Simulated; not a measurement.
Computed with DFT PBE, scalar-relativistic, plane waves, PAW. Each cell gets a short relaxation within its symmetry: 420 eV, a coarse mesh through Γ, smearing of 0.2 eV, at most 16 steps to 0.08 eV/Å and 0.8 GPa. No spin polarisation. Energies are free energies per atom, good to about 0.1 eV/atom between metallic cells, end volumes are rough, and groups of ends are read at 0.1 Å.

Two trial cells of MoIr₃, not yet relaxed:

A.

```cif
data_structure
_symmetry_space_group_name_H-M 'Pm-3m'
_symmetry_Int_Tables_number 221
_cell_length_a 3.9523
_cell_length_b 3.9523
_cell_length_c 3.9523
_cell_angle_alpha 90.000
_cell_angle_beta 90.000
_cell_angle_gamma 90.000
_cell_volume 61.74
loop_
_atom_site_label
_atom_site_type_symbol
_atom_site_symmetry_multiplicity
_atom_site_Wyckoff_symbol
_atom_site_fract_x
_atom_site_fract_y
_atom_site_fract_z
_atom_site_occupancy
Mo1 Mo 1 b 0.50000 0.50000 0.50000 1
Ir1 Ir 3 d 0.50000 0.00000 0.00000 1
```

B.

```cif
data_structure
_symmetry_space_group_name_H-M 'R-3m:H'
_symmetry_Int_Tables_number 166
_cell_length_a 5.2821
_cell_length_b 5.2821
_cell_length_c 7.4009
_cell_angle_alpha 90.000
_cell_angle_beta 90.000
_cell_angle_gamma 120.000
_cell_volume 178.83
loop_
_atom_site_label
_atom_site_type_symbol
_atom_site_symmetry_multiplicity
_atom_site_Wyckoff_symbol
_atom_site_fract_x
_atom_site_fract_y
_atom_site_fract_z
_atom_site_occupancy
Mo1 Mo 3 b 0.33333 0.66667 0.16667 1
Ir1 Ir 9 d 0.16667 0.33333 0.83333 1
```

Question: Compare their energies before and after the relaxation.

Answer: As given, A is lower by 0.22 eV/atom. Relaxed, both fall into the same structure. A goes from Pm-3m at 15.4 Å³/atom to Pm-3m at 14.7 Å³/atom and gains 0.04 eV/atom. B goes from R-3m at 14.9 Å³/atom to Pm-3m at 14.7 Å³/atom and gains 0.25 eV/atom. The closest pair in A goes from Mo–Ir and Ir–Ir at 2.79 Å to Mo–Ir and Ir–Ir at 2.75 Å. The closest pair in B goes from Mo–Ir and Ir–Ir at 2.64 Å to Mo–Ir and Ir–Ir at 2.75 Å. At the end, in A: Mo has 12 Ir at 2.75 Å; Ir is surrounded by 4 Mo at 2.75 Å and 8 Ir at 2.75 Å.

These runs have no spin–orbit coupling, which can matter for Ir.

Time and hardware: of two of the runs behind this (PBE cell relaxation; inputs of 4 atoms), the shorter took 5.7 s of wall time and the longer 8.2 s, on one thread of Intel Xeon Platinum 8488C (Sapphire Rapids). Launch command: `dft run input.yaml --threads 1 --pin off --max-ram 2560MiB --backend cpu --events-out ev --progress --plain --runs-dir out`. The hosts were shared, and the program was a development build.
